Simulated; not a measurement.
This is a single-point calculation with a PAW code on InSb, NiAs type; the level of theory is r2SCAN+rVV10. Cell and atoms come from a relaxation with r2SCAN+rVV10.

Input file:
```yaml
crystal:
  lattice:
    - [4.1987854726, 0.0, 0.0]
    - [-2.0993927363, 3.6362548843, 0.0]
    - [0.0, 0.0, 7.3438634129]
  atoms:
    - { symbol: In, position: [0.0, 0.0, 0.0] }
    - { symbol: In, position: [0.0, 0.0, 0.5] }
    - { symbol: Sb, position: [0.3333333333, 0.6666666667, 0.25] }
    - { symbol: Sb, position: [0.6666666667, 0.3333333333, 0.75] }
kpoints:
  mp_grid: { grid: [12, 12, 4] }
  band_path:
    path:
      - [0.0, 0.0, 0.0]
      - [0.5, 0.0, 0.0]
      - [0.3333333333, 0.3333333333, 0.0]
      - [0.0, 0.0, 0.5]
      - [0.5, 0.0, 0.5]
      - [0.3333333333, 0.3333333333, 0.5]
    npoints: 1
hamiltonian:
  xc: r2scan
  dispersion: rvv10
scf:
  occupations: { method: fermi_dirac, width: 0.03 }
  n_extra_bands: 5
output:
  forces: true
  stress: true
  eigenvalues: true
  write_density: true
  write_potential: true
  elf: true
  volumetric_format: npy
```

Run as `dft run input.yaml --threads 2 --pin off --max-ram 20275MiB --backend cpu --events-out ev --progress --plain --runs-dir out`. Wall time 14 s on 2 threads of AMD EPYC 7R13 Processor (Zen 3), on a shared host, load about 4.3 per core; peak host memory 1.1 GiB.

The log, with set-up remarks and timings taken out:
```
Functional definition: r2SCAN+rVV10
Crystal: 4 atoms, lattice volume = 112.125 Å³
Basis set: ecut = 500 eV, 2877 PW (Γ)
Bands: 33, of which v1, the nominal top of the filled ones, is band 28 counted from 1 (27 counted from 0)
Symmetry: 24 space group operations
Space group: P63/mmc (ITA 194)
k-points: 57 of 576
rVV10 density: all electrons in the spheres
SCF 1 converged in 7 iterations: F = -24214.305471 eV  dr2 = 9.38e-8
Free energy (F): -24214.305471 eV
Internal energy: -24214.299394 eV  (E = F + TS)
E sigma→0 (E₀):  -24214.302432 eV
Entropy (-TS):   -0.006078 eV (-1.519 meV/atom)
Fermi energy:    9.612409 eV
--- Stress (GPa, compression-positive) ---
       -0.045942       0.000000       0.000000
        0.000000      -0.045942       0.000000
        0.000000       0.000000       0.104752
  P = ⅓ Tr σ = 0.0043 GPa (0.043 kbar)
```

The file bands.tsv (bands near the Fermi energy, numbered from 0, rounded):
```tsv
# k_distance	band_23	band_24	band_25	band_26	band_27	band_28	band_29	band_30	band_31
# fermi_ev = 9.612409
# [0, 0, 0] at k_distance = 0.000000
# [0.5, 0, 0] at k_distance = 0.863964
# [0.3333333333, 0.3333333333, 0] at k_distance = 1.362774
# [0, 0, 0.5] at k_distance = 2.448243
# [0.5, 0, 0.5] at k_distance = 3.312207
# [0.3333333333, 0.3333333333, 0.5] at k_distance = 3.811017
# levels_relative_to = fermi_ev
0.000	-0.566	-0.203	0.025	0.025	0.660	0.660	2.877	4.579	4.579
0.864	-4.295	-4.151	-3.542	-2.020	0.371	1.167	1.681	2.591	2.774
1.363	-3.616	-3.395	-2.749	-2.749	-2.505	-2.505	4.736	5.242	5.535
2.448	-4.477	0.361	0.361	0.361	0.361	2.352	2.352	4.257	4.257
3.312	-6.088	-1.595	-1.595	-1.192	-1.192	-0.533	-0.533	3.384	3.384
3.811	-5.868	-3.927	-3.927	-0.236	-0.236	0.390	0.390	2.201	2.201
```
In order the rows are Γ, M, K, A, L, H.

Planar averages along the third cell vector, from rho_z.tsv and v_z.tsv (valence density with its augmentation; electrostatic potential energy of an electron, of which only differences have a meaning):

| z (Å) | ρ (e/Å³) | v_es (eV) |
| --- | --- | --- |
| 0.00 | 0.794 | 3.59 |
| 0.49 | 0.407 | 5.41 |
| 0.98 | 0.224 | 7.44 |
| 1.47 | 0.570 | 5.55 |
| 1.96 | 0.934 | 5.07 |
| 2.45 | 0.304 | 6.48 |
| 2.94 | 0.250 | 7.03 |
| 3.43 | 0.658 | 4.06 |
| 3.79 | 0.757 | 3.70 |
| 4.28 | 0.311 | 6.27 |
| 4.77 | 0.248 | 7.03 |
| 5.26 | 0.766 | 5.25 |
| 5.75 | 0.766 | 5.25 |
| 6.24 | 0.248 | 7.03 |
| 6.73 | 0.311 | 6.27 |
| 7.22 | 0.757 | 3.70 |

With r2SCAN+rVV10 the bands overlap by 3.30 eV (counted from 1, band 28 peaks at Γ–M (0.33 of the way from Γ) and band 29 bottoms out at K): no gap. The mean stress is close to zero (0.00 GPa).

Note: simulated data, non-magnetic, for a generated structure that need not be the stable one.

Spin-orbit coupling is left out, which matters wherever the heavy atoms make up the band edges.

Where bands overlap, v1 and c1 are numbered by the electron count and aren't everywhere filled or empty.

Overlapping bands make a metal at that level, for which these meshes are coarse; small forces, stresses and energy differences are uncertain.
